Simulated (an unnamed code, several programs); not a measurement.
AlInAs2 as one 4-atom ordering (P-4m2) on the zincblende lattice, relaxed with PBE in the unnamed code (plane waves, PAW): space group P-4m2 (No. 115), tetragonal; conventional cell a = 4.204 Å, c = 5.948 Å, 26.28 Å³ an atom. Around Al lie 4 As at 2.50 Å; around As lie 2 Al at 2.50 Å and 2 In at 2.65 Å; around In lie 4 As at 2.65 Å. The cell was then scaled with its shape and fractional coordinates held, which makes it stiffer than a relaxed compression. These are computed values for a spin-unpolarised cell that may be hypothetical; none is a measurement.

| V (Å³/atom) | E (meV/atom) |
| --- | --- |
| 24.708 | 19.39 |
| 26.285 | 0.00 |
| 27.073 | 3.90 |
| 27.862 | 15.04 |

**Question.** Pass a cubic E = c₀ + c₁u + c₂u² + c₃u³, with u = V − 26.482 Å³, through these points.

**Answer.** c₀ = 0.22, c₁ = +2.458, c₂ = 6.645, c₃ = -0.4683 (meV and Å³).

**Question.** Where is the minimum, and what bulk modulus follows?

**Answer.** dE/du = 0 at u = -0.181, so V₀ = 26.30 Å³. B = V₀ d²E/dV² = 26.30 × (2c₂ + 6c₃u) = 26.30 × 13.801 = 363 meV/Å³, and 1 meV/Å³ is 0.16022 GPa: 58 GPa. A third-order Birch-Murnaghan fit to all five points gives 26.30 Å³ and 58 GPa.

**Question.** Predict the energy and the pressure at the withheld volume, 25.496 Å³.

**Answer.** With u = -0.986: E ≈ 4.71 meV and P = −dE/dV ≈ +1.92 GPa. The run gives 4.64 meV and, from its stress, +1.91 GPa.

Run times: 5 of the runs behind this (PBE single point; inputs of 4 atoms) took 4.5 to 5 s of wall time each (median 4.7 s), on 2 threads of Arm Neoverse V1. Launch command: `dft run input.yaml --threads 2 --pin off --max-ram 2764MiB --backend cpu --events-out ev --progress --plain --runs-dir out`. The hosts were shared, so the times are rough. The unnamed code was a development build.
